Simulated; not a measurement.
Molecular dynamics on a 1×1×1 supercell (4 atoms) of AlGaN2 (ordering on zincblende), relaxed with r2SCAN. Forces come from PBEsol: a Langevin thermostat at fixed volume, 450 K, steps of 3 fs. Computed, non-magnetic; the trajectory is short and the cell small, so nothing here is a converged average. The structure comes from a prototype and may be hypothetical.

```yaml
crystal:
  lattice:
    - [1.5677238935, 0.9051258119, 5.1201613484]
    - [-1.5677238935, 0.9051258119, 5.1201613484]
    - [0.0, -1.8102516238, 5.1201613484]
  atoms:
    - { symbol: Al, position: [1.0002576467, 0.0002576467, 0.0002576467] }
    - { symbol: Ga, position: [0.4997971947, 0.4997971947, 0.4997971947] }
    - { symbol: "N", position: [0.37234282, 0.37234282, 0.37234282] }
    - { symbol: "N", position: [0.8776023386, 0.8776023386, 0.8776023386] }
kpoints:
  mp_grid: { grid: [6, 6, 6] }
hamiltonian:
  xc: pbesol
scf:
  occupations: { method: fermi_dirac, width: 0.039 }
md:
  ensemble: nvt_langevin
  temperature: 450
  timestep: 3.0
  n_steps: 30
  initial_velocities: maxwell_boltzmann
  seed: 6516
```

Run as `dft run input.yaml --threads 4 --pin off --max-ram 3686MiB --backend cpu --events-out ev --progress --plain --runs-dir out`.

Task: What wall time did it need on 4 threads of Arm Neoverse V1 (shared host), and what peak of host memory did it reach?

Result: About 54 s, with a peak of 0.46 GiB.

```
step  t (fs)  T (K)  free energy F from step 0 (meV/atom)  kinetic energy (meV/atom)  largest force (eV/Å)
   0       0    338                                   0.0                       43.6                  0.06
   1       3    330                                   4.3                       42.6                  0.66
   2       6    312                                  16.5                       40.4                  1.33
   3       9    182                                  31.2                       23.5                  1.87
   4      12    140                                  38.5                       18.1                  2.07
   5      15    171                                  37.3                       22.0                  2.00
   6      18    264                                  29.8                       34.2                  1.72
   7      21    303                                  22.0                       39.2                  1.37
   8      24    324                                  17.1                       41.9                  1.05
   9      27    318                                  15.1                       41.1                  1.03
  10      30    438                                  17.0                       56.6                  1.02
  11      33    327                                  22.7                       42.2                  1.06
  12      36    296                                  29.5                       38.3                  1.36
  13      39    272                                  37.2                       35.1                  1.71
  14      42    205                                  42.2                       26.4                  1.91
  15      45    304                                  40.6                       39.4                  1.80
  16      48    439                                  36.0                       56.7                  1.57
  17      51    564                                  36.5                       73.0                  1.77
  18      54    549                                  46.9                       71.0                  2.38
  19      57    379                                  58.6                       49.0                  2.71
  20      60    298                                  59.7                       38.5                  2.46
  21      63    256                                  50.0                       33.1                  1.85
  22      66    462                                  37.8                       59.8                  1.70
  23      69    483                                  32.9                       62.4                  1.69
  24      72    677                                  36.9                       87.5                  1.53
  25      75    556                                  47.6                       71.8                  1.92
  26      78    532                                  59.1                       68.8                  2.32
  27      81    450                                  62.8                       58.2                  2.50
  28      84    566                                  54.9                       73.1                  2.37
  29      87    634                                  41.0                       81.9                  1.97
  30      90    631                                  28.8                       81.6                  1.36
```

The temperature starts at 338 K, is lowest at step 4 (140 K, 12 fs) and ends at 631 K. The atoms start on their lattice sites with kinetic energy alone, so much of it first passes into potential energy. The first value is 3/4 of the setting, since velocities are drawn without the motion of the centre of mass and T is counted over all atoms. By the last step the atoms have moved 0.07 Å in the root mean square, the drift of the whole cell taken out, 0.09 Å at most.

Positions (Å) and forces (eV/Å) at step 30:
```
Al   1.707   0.961   4.871    -0.119   0.661  -0.440
Ga   0.042  -0.010   7.441     0.494   0.716  -0.865
N    0.142   0.118   5.454    -0.192  -0.914   0.035
N    0.063   0.031  13.157    -0.183  -0.464   1.269
```
